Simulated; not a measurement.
# Trial structures of Zr₇Ge: starts and ends

Theory: DFT PBE, scalar-relativistic, plane waves, PAW. All cells share a 420 eV cutoff and Γ-centred k meshes spaced about 0.3 Å⁻¹ or finer (0.25 for metals, 2π included). No spin polarisation in the final relaxations.

Each guess was relaxed in cell and atoms at zero pressure, within the symmetry of its start. All energies are static (0 K, no zero-point motion). Coordination counts Zr atoms around Ge (those within 1.25 times the shortest such distance or 1.15 times the sum of covalent radii, 1.27 where that leaves under three; a plus sign parts nearer from farther groups).

| guess | made from | start group | V start (Å³/atom) | end group | V end (Å³/atom) | coordination at the end | gap on mesh (eV) | E over the lowest end (meV/atom) |
| --- | --- | --- | --- | --- | --- | --- | --- | --- |
| 1 | a cell proposed by chemical analogy | P4/mmm | 21.4 | P4/mmm | 21.9 | Ge 8+2 | 0 | 0 |
| 2 | Mg7Cu type | P-6m2 | 21.8 | ? | ? | ? | ? | ? |
| 3 | a cell proposed by chemical analogy | P-6m2 | 22.1 | P-6m2 | 22.6 | Ge 6 | 0 | 41 |
| 4 | Fe7Co type | Im-3m | 17.6 | Im-3m | 21.8 | Ge 8+6 | 0 | 80 |
| 5 | a cell proposed by chemical analogy | Fm-3m | 21.0 | Fm-3m | 21.9 | Ge 12 | 0 | 21 |

Guess 2 as it starts:

```
Zr Ge
1.0
     6.28815    0.00000    0.00000
    -3.14408    5.44570    0.00000
     0.00000    0.00000    5.08464
Zr Ge
7 1
Cartesian
  0.0000 1.8071 0.0000
  -1.5790 4.5421 0.0000
  1.5790 4.5421 0.0000
  4.6672 2.6946 2.5423
  1.6209 2.6946 2.5423
  3.1441 0.0564 2.5423
  0.0000 0.0000 2.5423
  3.1441 1.8152 0.0000
```

Q: Predict the end of this guess and its energy over the lowest end.

A: It ends in Zr and Ge ordered on hcp sites, space group P-6m2 (No. 187), with a = 6.319 Å, c = 5.095 Å, 22.0 Å³/atom and no gap. It lies 22 meV/atom over the lowest end, within the noise of guess 5 and below guess 3. Counting Zr atoms around Ge, this end has Ge 12 and the lowest (guess 1) has Ge 8+2.

```xyz
8
Lattice="6.3192 0.0000 0.0000 -3.1596 5.4726 0.0000 0.0000 0.0000 5.0947" Properties=species:S:1:pos:R:3 pbc="T T T"
Zr    0.0000    1.8113    0.0000
Zr   -1.5910    4.5669    0.0000
Zr    1.5910    4.5669    0.0000
Zr    4.6877    2.7065    2.5473
Zr    1.6315    2.7065    2.5473
Zr    3.1596    0.0597    2.5473
Zr    0.0000    0.0000    2.5473
Ge    3.1596    1.8242    0.0000
```

The zero of energy is the elements' standard structures at the same level; no fitted shifts are applied.

Q: Is the lowest end bound against the elements?

A: Yes: its formation energy is −0.15 eV/atom. It lies below the elements, which doesn't yet make it stable against other compounds or structures.

For metals, differences of a few meV/atom aren't resolved. A magnetic state wasn't ruled out in cells without spin, among them Im-3m. Cells relaxed within their symmetry can be saddle points. A lower structure may well exist outside this small set. Some types were kept out of the candidates beforehand, so the set may lack a known form.

Run times: 10 of the runs behind this (PBE cell relaxation; inputs of 8 atoms) needed 14 s to 5.6 min of wall time each (median 41 s), on one thread of Arm Neoverse V1. Launch command: `dft run input.yaml --threads 1 --pin off --max-ram 2560MiB --backend cpu --events-out ev --progress --plain --runs-dir out`. The hosts were shared, and the program was a development build.
